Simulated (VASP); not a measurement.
# TiAl (an interface model) in VASP: further runs, part 2 of 2

VASP 6.6.1. Earlier steps stand in the parts before.

## Step 4: Single point, LDA

The input, INCAR:

```
  PREC = Accurate
  ENCUT = 520
  EDIFF = 1E-6
  ISMEAR = 1
  SIGMA = 0.1
  LREAL = False
  LASPH = True
  NELM = 100
  ALGO = Fast
  ISIF = 2
  LWAVE = False
  LCHARG = False
  LDIPOL = True
  IDIPOL = 3
  DIPOL = 0.5 0.5 0.497
  NBANDS = 40
```

The input, KPOINTS:

```
Automatic mesh
0
Gamma
  10 10 1
```

The input, POSCAR:

```
TiAl
1.0
    2.8621935680      0.0000000000      0.0000000000
   -1.4310967840      2.4787323405      0.0000000000
    0.0000000000      0.0000000000     28.2961272063
Ti Al
4 4
Direct
    0.3333333333      0.6666666667      0.2120431519
    0.6666666667      0.3333333333      0.2864006920
    0.3333333333      0.6666666667      0.3685356121
    0.6666666667      0.3333333333      0.4454687305
    0.6666666667      0.3333333333      0.5419546494
    0.3333333333      0.6666666667      0.6246738278
    0.0000000000      1.0000000000      0.7077485087
    0.6666666667      0.3333333333      0.7915152334
```

Potentials or basis: VASP PAW LDA potentials, release 64 (Ti_sv, Al).

On the command line:

```console
$ cat potpaw_LDA.64/Ti_sv/POTCAR potpaw_LDA.64/Al/POTCAR > POTCAR
$ mpirun -np 1 vasp_std > vasp.out
```

OUTCAR:

```text
PREC = Accurate
   ENCUT = 520
   EDIFF = 1E-6
   ISMEAR = 1
   LREAL = False
   LASPH = True
   NELM = 100
   ISIF = 2

 ion  position               nearest neighbor table
   1  0.333  0.667  0.212-   2 2.68   2 2.68   2 2.68
   2  0.667  0.333  0.286-   1 2.68   1 2.68   1 2.68   3 2.85   3 2.85   3 2.85
   3  0.333  0.667  0.369-   4 2.73   4 2.73   4 2.73   2 2.85   2 2.85   2 2.85
   4  0.667  0.333  0.445-   5 2.73   3 2.73   3 2.73   3 2.73
   5  0.667  0.333  0.542-   4 2.73   6 2.87   6 2.87   6 2.87
   6  0.333  0.667  0.625-   5 2.87   5 2.87   5 2.87   7 2.87   7 2.87   7 2.87
   7  0.000  0.000  0.708-   6 2.87   6 2.87   6 2.87   8 2.89   8 2.89   8 2.89
   8  0.667  0.333  0.792-   7 2.89   7 2.89   7 2.89

  LATTYP: Found a hexagonal cell.
 ALAT       =     2.8621935680
 C/A-ratio  =     9.8861682601

  Lattice vectors:

 A1 = (   2.8621935680,   0.0000000000,   0.0000000000)
 A2 = (  -1.4310967840,   2.4787323405,   0.0000000000)
 A3 = (   0.0000000000,   0.0000000000,  28.2961272063)

Analysis of symmetry for initial positions (statically):
=====================================================================
 Subroutine PRICEL returns:
 Original cell was already a primitive cell.

 Routine SETGRP: Setting up the symmetry group for a
 hexagonal supercell.

 Subroutine GETGRP returns: Found  6 space group operations
 (whereof  6 operations were pure point group operations)
 out of a pool of 24 trial point group operations.

The static configuration has the point symmetry C_3v.

Analysis of symmetry for dynamics (positions and initial velocities):
=====================================================================
 Subroutine PRICEL returns:
 Original cell was already a primitive cell.

 Routine SETGRP: Setting up the symmetry group for a
 hexagonal supercell.

 Subroutine GETGRP returns: Found  6 space group operations
 (whereof  6 operations were pure point group operations)
 out of a pool of 24 trial point group operations.

[... 135 lines left out ...]
  energy-cutoff  :      520.00
  volume of cell :      200.75
 maximum number of plane-waves:      5457
 NGX is ok and might be reduce to    24
   NGX = 11   NGY = 11   NGZ =105

 dipolmoment           0.000000      0.000000      0.016019 electrons x Angstroem

 number of electron      60.0000014 magnetization

 dipolmoment           0.000000      0.000000     -0.010804 electrons x Angstroem

 Free energy of the ion-electron system (eV)
  ---------------------------------------------------
  ext. energy  EPLUGINS =         0.00000000
  ---------------------------------------------------
  free energy    TOTEN  =       -48.94971674 eV

  energy without entropy =      -48.95106595  energy(sigma->0) =      -48.95016648

 E-fermi :   3.9677     XC(G=0):  -8.0780

 val. band max:        3.9466245701   @ k =   0.3000   0.3000   0.0000
 cond. band min:       3.9854242996   @ k =   0.3000   0.3000   0.0000
 fundamental gap:      0.0387997295
 Fermi energy:         3.9676853184

 k-point     1 :       0.0000    0.0000    0.0000
  band No.  band energies     occupation
      1     -52.1273      2.00000
      2     -52.1177      2.00000
      3     -51.9481      2.00000
      4     -51.8250      2.00000
      5     -29.1239      2.00000
      6     -28.9885      2.00000
[... 591 lines left out ...]
     39       4.9929     -0.00000
     40       5.5458     -0.00000

------------------------ aborting loop because EDIFF is reached ----------------------------------------

 vacuum level on the upper side and lower side of the slab       (xc-potential included)        -0.454        -0.180

  FORCE on cell =-STRESS in cart. coord.  units (eV):
  Direction    XX          YY          ZZ          XY          YZ          ZX
  --------------------------------------------------------------------------------------
  -------------------------------------------------------------------------------------
  Total       -3.6257345     -3.6257345      0.2301171      0.0000000      0.0000000     -0.0000000
  in kB      -28.9368294    -28.9368294      1.8365544      0.0000000      0.0000000     -0.0000000
  external PRESSURE =     -18.6790348 kB  Pullay stress =       0.0000000 kB

 VOLUME and BASIS-vectors are now :
 -----------------------------------------------------------------------------
  energy-cutoff  :      520.00
  volume of cell :      200.75
      direct lattice vectors                 reciprocal lattice vectors
     2.862193568  0.000000000  0.000000000     0.349382380  0.201716011  0.000000000
    -1.431096784  2.478732341  0.000000000     0.000000000  0.403432022  0.000000000
     0.000000000  0.000000000 28.296127206     0.000000000  0.000000000  0.035340525

 POSITION                                       TOTAL-FORCE (eV/Angst)
 -----------------------------------------------------------------------------------
     -0.00000      1.65249      6.00000        -0.000000      0.000000     -0.015328
      1.43110      0.82624      8.10403        -0.000000     -0.000000     -0.033416
     -0.00000      1.65249     10.42813         0.000000      0.000000      0.010916
      1.43110      0.82624     12.60504        -0.000000     -0.000000      0.011865
      1.43110      0.82624     15.33522         0.000000      0.000000      0.024099
     -0.00000      1.65249     17.67585         0.000000      0.000000      0.005023
      0.00000      0.00000     20.02654         0.000000      0.000000      0.008481
      1.43110      0.82624     22.39682         0.000000      0.000000     -0.011640
 -----------------------------------------------------------------------------------
    total drift:                                0.000000      0.000000     -0.000625

  FREE ENERGIE OF THE ION-ELECTRON SYSTEM (eV)
  ---------------------------------------------------
  free  energy   TOTEN  =       -48.9497167415 eV

  energy  without entropy=      -48.9510659532  energy(sigma->0) =      -48.95016648

 vacuum level on the upper side and lower side of the slab         7.988         8.267
```

stdout:

```text
POSCAR found type information on POSCAR TiAl
 POSCAR found :  2 types and       8 ions
 scaLAPACK will be used
 LDA part: xc-table for (Slater(with rela. corr.)+CA(PZ))
 , standard interpolation
 POSCAR, INCAR and KPOINTS ok, starting setup
 FFT: planning ... GRIDC
 FFT: planning ... GRID_SOFT
 FFT: planning ... GRID
 WAVECAR not read
 entering main loop
WARNING in EDDRMM: call to ZHEGV failed, returncode =   6  3     13
WARNING in EDDRMM: call to ZHEGV failed, returncode =   8  4      7
WARNING in EDDRMM: call to ZHEGV failed, returncode =   8  4     19
WARNING in EDDRMM: call to ZHEGV failed, returncode =   8  4     20
```

Run time: 5.1 min. Hardware: 1 thread of AMD EPYC 9R45 (Zen 5), shared host; peak memory 0.27 GiB.

What came out:

* Free energy: -48.9497 eV
* Largest force: 0.033 eV/Å
* Band gap on the k mesh: none (metal or under the smearing width)

Forces in eV/Å, atoms in the order of the input:
```
Ti   0.000  0.000 -0.015
Ti   0.000  0.000 -0.033
Ti   0.000  0.000  0.011
Ti   0.000  0.000  0.012
Al   0.000  0.000  0.024
Al   0.000  0.000  0.005
Al   0.000  0.000  0.008
Al   0.000  0.000 -0.012
```

Levels at points of the mesh, in eV from the Fermi level:
```csv
k point,band 26,band 27,band 28,band 29,band 30,band 31,band 32,band 33,band 34,band 35
"(0.00, 0.00, 0.00)",-0.92,-0.23,0.50,0.62,0.62,0.66,0.66,0.71,0.83,0.83
"(0.50, 0.00, 0.00)",-1.93,-1.57,-1.28,-0.83,-0.54,-0.34,0.35,0.61,0.75,1.19
```

## Step 5: Summary

```tsv
task	cell	k mesh	atoms held fixed (from 0)	gap on the mesh (eV)	largest force (eV/Å)
single point	as given	15 × 15 × 1	-	none	0.01
relaxation of the atoms	atoms relaxed	15 × 15 × 1	[0]	none	-
single point	as given	10 × 10 × 1	-	none	0.03
```

Alike in all rows: level LDA; potentials or basis VASP PAW LDA potentials, release 64 (Ti_sv, Al); no spin polarisation; cutoff (eV) 520; smearing methfessel-paxton 0.1 eV.

Absolute energies hang on the potentials; compare differences alone.
